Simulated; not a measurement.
What a trial cell of Ti2Cd relaxes into

Level of theory: DFT PBE, scalar-relativistic, plane waves, PAW. Cutoff 420 eV, Γ-centred k mesh, Gaussian smearing, no spin polarisation in the final step.

Ti2Cd was placed on the fluorite structure type (Fm-3m, No. 225), with Cd in place of Ca, Ti in place of F, at a guessed volume.

```
Ti Cd
1.0
     0.00000    3.01013    3.01013
     3.01013    0.00000    3.01013
     3.01013    3.01013    0.00000
Ti Cd
2 1
Cartesian
  1.5051 1.5051 1.5051
  4.5152 4.5152 4.5152
  0.0000 0.0000 0.0000
```

Steps on the 6×6×6 mesh (3 atoms). 5 of 5 steps are shown, and the free energy counts from the last. Trial steps that were taken back and renewals of the plane-wave basis can be among the rows.

```csv
step,ΔF (meV/atom),V (Å³/atom),P (GPa)
1,198.6,18.18,20.95
2,7.9,20.97,3.03
3,1.7,21.53,0.66
4,1.4,21.71,-0.01
5,0.0,21.71,0.13
```

A final relaxation ran on a 12×12×12 mesh. The relaxed crystal, Fm-3m (No. 225):

```
Ti Cd
1.0
     0.00000    3.19477    3.19477
     3.19477    0.00000    3.19477
     3.19477    3.19477    0.00000
Ti Cd
2 1
Direct
  0.25000 0.25000 0.25000
  0.75000 0.75000 0.75000
  0.00000 0.00000 0.00000
```

For Ti2Cd, the volume per atom is 21.74 Å³, the density is 5.30 g/cm³ and the energy over the elements is 0.69 eV/atom. The gap on the 12×12×12 mesh is 0 eV (a metal).

The zero of energy is the elements' standard structures at the same level; no fitted shifts are applied.

The final run used a 12×12×12 mesh on its 3-atom cell and 0.10 eV smearing. The k mesh leaves about 4 meV/atom of noise in metals.

A structure relaxed within its symmetry needn't be a true minimum.

Cost: 3 runs of about 0.83 core-minutes in all, on AMD EPYC 7R43 (Zen 3) (shared hosts).